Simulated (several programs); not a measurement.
**MgI2 (1T monolayer) from semi-empirical methods to plane-wave DFT**

MgI2 (1T monolayer), relaxed with r2SCAN in the unnamed code, was computed with several methods. The sheet's in-plane cell has a = 4.189 Å, b = 4.189 Å (γ = 120.0°), and its outermost atoms lie 3.33 Å apart along the normal. Mg has 6 I at 2.94 Å; I has 3 Mg at 2.94 Å. The calculation is spin-unpolarised, and the structure need not be a phase that has been made.

```xyz
3
Lattice="4.1888 0.0000 0.0000 -2.0944 3.6276 0.0000 0.0000 0.0000 30.4147" Properties=species:S:1:pos:R:3 pbc="T T F"
Mg    0.0000    0.0000    9.0000
I     0.0000    2.4184   10.6651
I     2.0944    1.2092    7.3349
```
The sheet repeats along a and b alone.

Gaps and times are for a single point on this cell. Times are rough, from shared hosts (AMD EPYC 7R13 Processor; Arm Neoverse V1; NVIDIA H100 80GB HBM3), and each method has its own mesh and cell size. PM6 (MOPAC), PM7 (MOPAC), GFN1-xTB (tblite), GFN2-xTB (tblite) treat a cluster of cells at its zone centre, which samples few k points: where these miss a band edge, the gap comes out too large for that reason alone. Gaps from k meshes are read at a limited set of points (mesh, symmetry points, PBE's band edges), so each method's own least gap may be somewhat smaller. xTB and the PM methods were fitted mostly to molecules, and can miss a solid's gap by electronvolts. Minimal bases can be far off for gaps. Times of the plane-wave ladder aren't listed, since it ran on unlike processors and cards. GLLB-SC's gap includes the derivative discontinuity. d marks a direct gap, i an indirect one (no mark: not told apart).

| method | kind | gap (eV) | atoms computed | processor time |
| --- | --- | --- | --- | --- |
| PM7 (MOPAC) | semi-empirical | 9.24 | cluster | – |
| GFN1-xTB (tblite) | tight binding | 3.19 | cluster | – |
| PM6 (MOPAC) | semi-empirical | 6.62 | cluster | – |
| GFN2-xTB (tblite) | tight binding | 4.81 | cluster | – |
| light PBE (260 eV and a coarse mesh) | light plane-wave | 3.68 i | 3 | 4.1 s |
| PBE/single zeta (GPAW) | small basis | 4.25 i | 3 | – |
| PBE+SOC | semilocal | 3.32 i | 3 | – |
| LDA | semilocal | 3.52 i | 3 | – |
| PBE | semilocal | 3.67 i | 3 | – |
| PBE0 | hybrid | 5.34 i | 3 | – |
| HSE06 | hybrid | 4.63 i | 3 | – |
| r2SCAN | semilocal | 4.30 i | 3 | – |
| r2SCANh | hybrid | 4.87 i | 3 | – |
| Hartree-Fock | exact exchange | 10.01 d | 3 | – |
| HSE06+SOC | hybrid | 4.25 i | 3 | – |
| GLLB-SC (GPAW) | model potential | 6.28 | 3 | – |

Against HSE06 (4.63 eV) and with closed or daggered gaps left aside, the nearest gap at the points sampled is that of GFN2-xTB (tblite) (+0.18 eV) and the farthest that of Hartree-Fock (+5.38 eV). HSE06 is only a yardstick of convenience: for gaps this wide it usually falls short of measured ones, so a larger value can be the better one.

Only the rows marked +SOC include spin-orbit coupling.
